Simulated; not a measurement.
# Na2S, settings compared

The input file (plane waves):

```yaml
crystal:
  lattice:
    - [0.0, 3.222417, 3.222417]
    - [3.222417, 0.0, 3.222417]
    - [3.222417, 3.222417, 0.0]
  atoms:
    - { symbol: Na, position: [0.25, 0.25, 0.25] }
    - { symbol: Na, position: [0.75, 0.75, 0.75] }
    - { symbol: S, position: [0.0, 0.0, 0.0] }
  symmetry: { tolerance: 0.0003 }
kpoints:
  mp_grid: { grid: [5, 5, 5], shift: [0, 0, 0] }
magnetization:
  spin_polarized: false
scf:
  occupations: { method: fermi_dirac, width: 0.0586 }
hamiltonian:
  pseudopotentials: { kind: paw }
  xc: pbe
basis:
  ecutwfc: 420
output:
  forces: true
  stress: true
  eigenvalues: true
relax:
  max_steps: 40
  cell: {}
```

Launch command:

```bash
dft run input.yaml --threads 1 --pin off --max-ram 2560MiB --backend cpu --events-out ev --progress --plain --runs-dir out
```

Origin of the cell: a known structure type with other elements, at an estimated volume, so it need not be a known compound.

Output of this run (shortened):

```
Pseudopotentials: kind: paw
Pseudopotential: Na, paw, valence charge 9, recommended cutoff 420 eV (normal), Na.paw
Pseudopotential: S, paw, valence charge 6, recommended cutoff 420 eV (normal), S.paw
Functional definition: PBE
  exchange = pbe_x(kappa = kappa, mu = beta*pi^2/3)
  correlation = pbe_c(beta = beta)
Crystal: 3 atoms, lattice volume = 66.923 Å³
Basis set: ecut = 420 eV, 1291 PW (Γ), exchange–correlation on 64×64×64 points (8 copies of the dense FFT grid, shifted against one another)
Bands: 16, of which v1, the nominal top of the filled ones, is band 12 counted from 1 (11 counted from 0)
Symmetry: 48 space group operations
Space group: Fm-3m (ITA 225), of the structure as read, at distance tolerance 1.2e-3 Å
k-points: 10 of 125
[… 4 lines left out …]
Initial density: superposition of atomic densities (neutral atoms: chi_scale 0, normalization atom), corrected by the library's trained network
Functional: x = pbe(κ = 0.804, μ = 0.219515), c = pbe(β = 0.066725)
SCF iter   1: F=—  HF=-3878.122359 eV  Δρ=3.43e-4  dr2=1.03e-4
SCF iter   2: F=—  HF=-3878.121632 eV  Δρ=6.57e-4  dr2=6.58e-4
SCF iter   3: F=—  HF=-3878.121453 eV  Δρ=1.45e-4  dr2=1.59e-5
SCF iter   4: F=—  HF=-3878.121423 eV  Δρ=5.98e-5  dr2=3.32e-6
SCF iter   5: F=—  HF=-3878.121428 eV  Δρ=7.98e-5  dr2=8.74e-6  recentre
SCF iter   6: F=—  HF=-3878.121425 eV  Δρ=2.61e-5  dr2=4.00e-7
SCF iter   7: F=-3878.121425 eV  HF=-3878.121425 eV  Δρ=1.00e-5  dr2=6.60e-8
relax step   1: F+E_penalty+E_count = -3878.121425 eV  Δ(F+E_penalty+E_count) = +0.000e0 eV  max|allowed force component| = 5.975e-18 eV/Å  Δτ_max = 0.0000 Å  P = +1.806 GPa  Ω = 66.923 Å³  ( […]
relax step   2: F+E_penalty+E_count = -3878.141089 eV  Δ(F+E_penalty+E_count) = -1.966e-2 eV  max|allowed force component| = 3.739e-17 eV/Å  Δτ_max = 0.0000 Å  P = +0.417 GPa  Ω = 69.833 Å³ […]
relax step   3: F+E_penalty+E_count = -3878.142359 eV  Δ(F+E_penalty+E_count) = -1.269e-3 eV  max|allowed force component| = 4.472e-17 eV/Å  Δτ_max = 0.0000 Å  P = +0.035 GPa  Ω = 70.755 Å³ […]
relax step   4: F+E_penalty+E_count = -3878.142406 eV  Δ(F+E_penalty+E_count) = -4.761e-5 eV  max|allowed force component| = 6.399e-17 eV/Å  Δτ_max = 0.0000 Å  P = +0.034 GPa  Ω = 70.755 Å³  stress off target by 3.37e-2 GPa […]
SCF 4 converged in 8 iterations: F = -3878.142406 eV  dr2 = 2.02e-11
basis re-selected at this cell: Δ(F+E_penalty+E_count) = -4.761e-5 eV, ΔP = -0.002 GPa vs the last step (what re-selecting the basis moved, of the pressure what is left beyond the Pulay corre […]
SCF converged after 8 iterations
Free energy (F): -3878.142406 eV
Harris-Foulkes:  -3878.142406 eV  (|F-HF|=3.64e-12)
Internal energy: -3878.142406 eV  (E = F + TS)
E sigma→0 (E₀):  -3878.142406 eV
Fermi energy:    3.275925 eV
--- Per-component energies (eV) ---
  E_band       = -444.784385
  E_kinetic    = 349.397287
  E_local      = -2829.349203  (includes V_loc(G=0)·N_el)
  E_nonlocal   = 258.661545
  E_hartree    = 1025.092701
  E_xc         = -176.379200
  E_vxc        = -189.305282  (∫ρ·V_xc dr)
  E_paw        = -1126.526770  (= ΣΔE_a)
  E_vpaw       = -84.374146  (= ΣTr[D̂ρ^β])
  E_aug_tail   = -0.000047  (compensation charges beyond the density's cutoff)
  E_ewald      = -1379.038719
  E_smearing   = -0.000000  (= −TS)
  Σ components = -3878.142406   (vs F -3878.142406, Δ=0.00e0)
--- Forces (eV/Å), atoms counted from 1 ---
  atom   1  Na     0.000000     0.000000     0.000000
  atom   2  Na    -0.000000    -0.000000    -0.000000
  atom   3  S     -0.000000    -0.000000    -0.000000
  max |Σ_I F_I| component: 9.25e-18 eV/Å
--- Stress (GPa, compression-positive) ---
        0.033665      -0.000000      -0.000000
       -0.000000       0.033665       0.000000
       -0.000000      -0.000000       0.033665
  P = ⅓ Tr σ = 0.0337 GPa (0.337 kbar)
--- Relaxed structure (3 steps of the walk, 3 accepted, 1 SCFs on fresh bases) ---
  F+E_penalty+E_count = -3878.142406 eV   max|allowed force component| = 6.399e-17 eV/Å   (the final SCF, on the basis selected at the relaxed cell)
  cell:  # Å, volume = 70.7554 Å³
    - [0.0, 3.282791, 3.282791]
    - [3.282791, 0.0, 3.282791]
    - [3.282791, 3.282791, 0.0]
  atoms:
    - { symbol: Na, position: [0.250000, 0.250000, 0.250000] }
    - { symbol: Na, position: [0.75, 0.75, 0.75] }
    - { symbol: S, position: [0.0, 0.0, 0.0] }
```

The same input was run again with these changes:

1. `magnetization` { spin_polarized: false } → { spin_polarized: true } (starts: small); typed moments: Na1 0.2, Na2 0.2, S3 0.2
2. `scf.lower_state_search` default → standard
3. `scf.eigensolver.kind` default → davidson; `hamiltonian.xc` pbe → revpbe
4. `relax.max_steps` 40 → 2; `scf.max_iter` default → 50

```
 run                       end  SCF iterations  volume (Å³/atom)  max force component (eV/Å)  moment (μB)  ΔE(σ→0) (meV/atom)
base                 converged              25             23.59                       0.000            –                   0
   1                 converged              36             23.59                       0.000         0.00                0.00
   2                 converged              33             23.59                       0.000            –                0.00
   3                 converged              31             24.66                       0.000            –                   –
   4  relaxation steps ran out              14                 –                           –            –                   –
```

Energies are compared only where functional, datasets, charge and starting cell are the same.

Caveats of the base run: the relaxation held the start's symmetry, so the end may be a saddle point.

Run 1: a starting moment was lost.
Run 2: the end state was compared with a single point and may differ.
Run 3: forces of this functional can be a tenth off on datasets made under PBE.

The base run ran for 2.9 s on 1 thread of Intel(R) Xeon(R) Platinum 8375C CPU @ 2.90GHz (Ice Lake), with other jobs on the host, peak memory 0.44 GiB, from the program's own first density.
